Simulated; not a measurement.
Theory: DFT PBE, scalar-relativistic, plane waves, PAW. All cells share a 420 eV cutoff and Γ-centred k meshes spaced at most about 0.3 Å⁻¹ (about 0.25 or finer for metals, 2π included). No spin polarisation.

These are static total energies at zero pressure.

Two forms of SnS4 were relaxed alike.

A.

```yaml
crystal:
  lattice:
    - [5.46539, 0.00000, 0.00000]
    - [-2.73270, 4.73317, 0.00000]
    - [0.00000, 0.00000, 5.02894]
  atoms:
    - { symbol: Sn, position: [0.00000, 0.00000, 0.50000] }
    - { symbol: S, position: [0.50000, 0.00000, 0.50000] }
    - { symbol: S, position: [0.00000, 0.50000, 0.50000] }
    - { symbol: S, position: [0.50000, 0.50000, 0.50000] }
    - { symbol: S, position: [0.00000, 0.00000, 0.00000] }
```

B.

```yaml
crystal:
  lattice:
    - [4.42692, 0.00000, 0.00000]
    - [0.00000, 4.42692, 0.00000]
    - [0.00000, 0.00000, 5.78866]
  atoms:
    - { symbol: Sn, position: [0.50000, 0.50000, 0.50000] }
    - { symbol: S, position: [0.00000, 0.50000, 0.00000] }
    - { symbol: S, position: [0.50000, 0.00000, 0.00000] }
    - { symbol: S, position: [0.50000, 0.50000, 0.00000] }
    - { symbol: S, position: [0.00000, 0.00000, 0.50000] }
```

Question: Which would you expect to be lower, and how large is the difference?

Answer: B is lower, by 94 meV/atom. A has space group P6/mmm (No. 191), 26.0 Å³/atom and no gap on its mesh; B has space group P4/mmm (No. 123), 22.7 Å³/atom and no gap. Counting S atoms around Sn (those within 1.25 times the shortest such distance or 1.15 times the sum of covalent radii, 1.27 where that leaves under three; the shortest distance is added where it exceeds 1.18 times the sum of covalent radii), A has Sn 8 and B has Sn 6 from 2.9 Å. B holds S–S nets (shortest 2.21 Å); in A the shortest S–S distance is 2.73 Å. The denser one is the lower, and pressure would at first widen the difference. Even the lower one lies +0.56 eV/atom against the reference forms of the elements (uncorrected), so neither is stable at this level. In A, Sn has 2 S at 2.51 Å and 6 S at 2.73 Å; around S on a site of symmetry mmm lie 2 Sn at 2.73 Å and 4 S at 2.73 Å; S on a site of symmetry 6/mmm is surrounded by 2 Sn at 2.51 Å. In B, Sn is surrounded by 2 S at 2.89 Å, 4 S at 3.13 Å and 8 S at 3.64 Å; S on a site of symmetry mmm has 2 S at 2.21 Å, 4 S at 3.13 Å, 4 S at 3.64 Å and 4 Sn at 3.64 Å; S on a site of symmetry 4/mmm is surrounded by 4 S at 2.21 Å and 2 Sn at 2.89 Å; 1 more site not described. Both come from invented guesses. The lowest form computed isn't among them: it has space group R-3m (No. 166), 26.7 Å³/atom and lies 0.52 eV/atom below the best shown.

Cells relaxed within their symmetry can be saddle points. Some candidate types were left out of the draw beforehand, so a known form may be missing.
